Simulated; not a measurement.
An input:

```yaml
crystal:
  lattice:
    - [2.4988818069, 0.0, 0.0]
    - [-1.2494409034, 2.1640951258, 0.0]
    - [0.0, 0.0, 4.1607094855]
  atoms:
    - { symbol: C, position: [0.3333333333, 0.6666666667, 0.0627973083] }
    - { symbol: C, position: [0.6666666667, 0.3333333333, 0.5627973083] }
    - { symbol: C, position: [0.3333333333, 0.6666666667, 0.4372026917] }
    - { symbol: C, position: [0.6666666667, 0.3333333333, 0.9372026917] }
hamiltonian:
  xc: pbesol
  pseudopotentials:
    kind: paw
    paw:
      C: "pseudopotentials/C.paw"
basis:
  ecutwfc: 420
  fft_grid_basis: typed
kpoints:
  mp_grid: { grid: [13, 13, 7], shift: [0, 0, 0] }
magnetization:
  spin_polarized: false
scf:
  occupations: { method: fermi_dirac, width: 0.05 }
```

Output

```
Warning: the record states the generating functional pbe (its physics header spells it `PBE`), which answers neither for hamiltonian.xc's functional nor for the pbesol family's — results may be inconsistent (PPs are generated against a specific XC)
Engine: dft, x86_64-unknown-linux-gnu
Pseudopotentials: kind: paw
Pseudopotential: C, paw, valence charge 4, recommended cutoff 420 eV (normal) 
Functional definition: PBEsol
  exchange = pbesol_x
  correlation = pbesol_c
Crystal: 4 atoms, lattice volume = 22.500 Å³
Basis set: ecut = 420 eV, 415 PW (Γ)
Bands: 12, of which v1, the nominal top of the filled ones, is band 8 counted from 1 (7 counted from 0)
Symmetry: 24 space group operations
Space group: P63/mmc (ITA 194), of the structure as read, at distance tolerance 2.8e-5 Å
k-points: 84 of 1183
Non-local potential: C, projectors of the file, l = 0: 2, l = 1: 2, l = 2: 1
PAW form: soft (Blöchl's): semilocal exchange-correlation on the pseudo side does not see the compensation charge
PAW frozen core: C, regenerated for the run's functional, and the local potential with it (the file was generated under x = pbe(κ = 0.804, μ = 0.2195149727645171), c = pbe(β = 0.06672455060314922))
PAW one-centre angular grid: C, 110 points (default); XC on 64 Gauss nodes
Initial density: superposition of atomic densities (neutral atoms: chi_scale 0, normalization atom), corrected by the library's trained network
Initial wavefunctions: pseudopotential atomic-orbital guess
Functional: x = pbesol(κ = 0.804, μ = 0.12345679012345678), c = pbesol(β = 0.046)
SCF iter   1: F=—  HF=-986.581753 eV  |F-HF|=—  |Δ(HF+E_count)|=         —  Δρ=8.69e-3  dr2=1.23e-2  ethr=1.77e-3  ⟨swp⟩=5.7  Hψ=5939  notcnv=0
SCF iter   2: F=—  HF=-986.577311 eV  |F-HF|=—  |Δ(HF+E_count)|=   4.44e-3  Δρ=3.18e-3  dr2=1.50e-3  ethr=7.66e-5  ⟨swp⟩=2.1  Hψ=2025  notcnv=0
SCF iter   3: F=—  HF=-986.576789 eV  |F-HF|=—  |Δ(HF+E_count)|=   5.22e-4  Δρ=3.38e-4  dr2=6.93e-6  ethr=9.38e-6  ⟨swp⟩=2.8  Hψ=1765  notcnv=0
SCF iter   4: F=—  HF=-986.576791 eV  |F-HF|=—  |Δ(HF+E_count)|=   1.71e-6  Δρ=2.84e-5  dr2=1.36e-7  ethr=4.33e-8  ⟨swp⟩=1.5  Hψ=1128  notcnv=0
iter 5 did not close the SCF: its close was put off for the readings that it lacked (scf_convergence_deferred on its scf_iter line)
SCF iter   5: F=-986.576790 eV  HF=-986.576790 eV  |F-HF|=1.50e-9  |Δ(HF+E_count)|=   5.11e-8  Δρ=6.45e-6  dr2=4.45e-9  ethr=8.52e-10  ⟨swp⟩=2.7  Hψ=1741  notcnv=0
SCF iter   6: F=-986.576790 eV  HF=-986.576790 eV  |F-HF|=1.07e-11  |Δ(HF+E_count)|=  9.91e-10  Δρ=4.86e-7  dr2=1.36e-11  ethr=2.78e-11  ⟨swp⟩=1.0  Hψ=3045  notcnv=0
SCF 1 converged in 6 iterations: F = -986.576790 eV  dr2 = 1.36e-11
SCF converged after 6 iterations
Free energy (F): -986.576790 eV
Harris-Foulkes:  -986.576790 eV  (|F-HF|=1.07e-11)
Internal energy: -986.576790 eV  (E = F + TS)
E sigma→0 (E₀):  -986.576790 eV
Fermi energy:    15.306239 eV
--- Per-component energies (eV) ---
  E_band       = 70.154361
  E_kinetic    = 369.056978
  E_local      = -243.893844  (includes V_loc(G=0)·N_el)
  E_nonlocal   = 107.049285
  E_hartree    = 53.250399
  E_xc         = -193.806290
  E_vxc        = -241.346510  (∫ρ·V_xc dr)
  E_paw        = -381.402315  (= ΣΔE_a)
  E_vpaw       = -27.212376  (= ΣTr[D̂ρ^β])
  E_aug_tail   = 0.000035  (compensation charges beyond the density's cutoff)
  E_ewald      = -696.915441
  E_core_change = 0.084402  (= ΣΔE_core)
  E_smearing   = -0.000000  (= −TS)
  E_closure    = -0.000000  (closes the sum)
  Σ components = -986.576790   (vs F -986.576790, Δ=0.00e0)
```

Run time: the run behind this (4 atoms in its input) needed 0.87 s of wall time on 2 threads of Intel Xeon Platinum 8488C (Sapphire Rapids). The host was shared with other jobs. The program was a development build.
